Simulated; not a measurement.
## Two states of Te2IrI

```
Te Ir I
1.0
     4.05877    0.00749    0.00748
     0.02323   12.43458    0.07171
     0.00874    0.02703    4.72515
Te Ir I
4 2 2
Direct
  0.49497 0.09832 0.24105
  0.49285 0.38641 0.20202
  0.51175 0.93246 0.82774
  0.53082 0.56979 0.80184
  0.00090 0.99593 0.53307
  0.00405 0.51201 0.52289
  0.11151 0.24126 0.75448
  0.97796 0.73380 0.33216
```

Single point with r2SCAN, with U_eff = 2.66 eV on Ir d (all-electron-ortho-atomic projectors). Cutoff 500 eV, PAW datasets, 5×2×4 (shifted by 0, 0.5, 0.5 steps) k mesh, fermi-dirac filling (width 0.1 eV).

State A: Ir5 along (0.00, 0.00, 1.00), Ir6 along (-0.01, 0.00, 1.00) (spinors with spin-orbit coupling). State B: Ir5 along (0.00, -0.02, 1.00), Ir6 along (0.01, -0.03, -1.00) (spinors with spin-orbit coupling).

Which state is lower, and how do they differ?

State B is lower by 3.9 meV an atom at zero smearing. So small a gap isn't resolved on this mesh where a state is a metal.

```json
{"state": "A", "free energy (meV/atom)": "3.9", "largest moment in a small sphere (μB)": "0.58", "net moment (μB/cell)": "1.17", "gap on mesh (eV)": "metal", "pressure (GPa)": "-0.1", "largest force (eV/Å)": "2.45"}
{"state": "B", "free energy (meV/atom)": "0.0", "largest moment in a small sphere (μB)": "0.59", "net moment (μB/cell)": "0.20", "gap on mesh (eV)": "metal", "pressure (GPa)": "-0.2", "largest force (eV/Å)": "2.45"}
```

Origin: a cell with some sites substituted, so it need not be a known compound. Caveats: the k mesh is coarse if the cell is a metal; atoms or cell far from equilibrium.

Time and hardware: of two timed runs behind this (inputs of 8 atoms), the shorter took 5.9 min of wall time and the longer 6.9 min, on 4 threads (processor not recorded). The program was a development build.
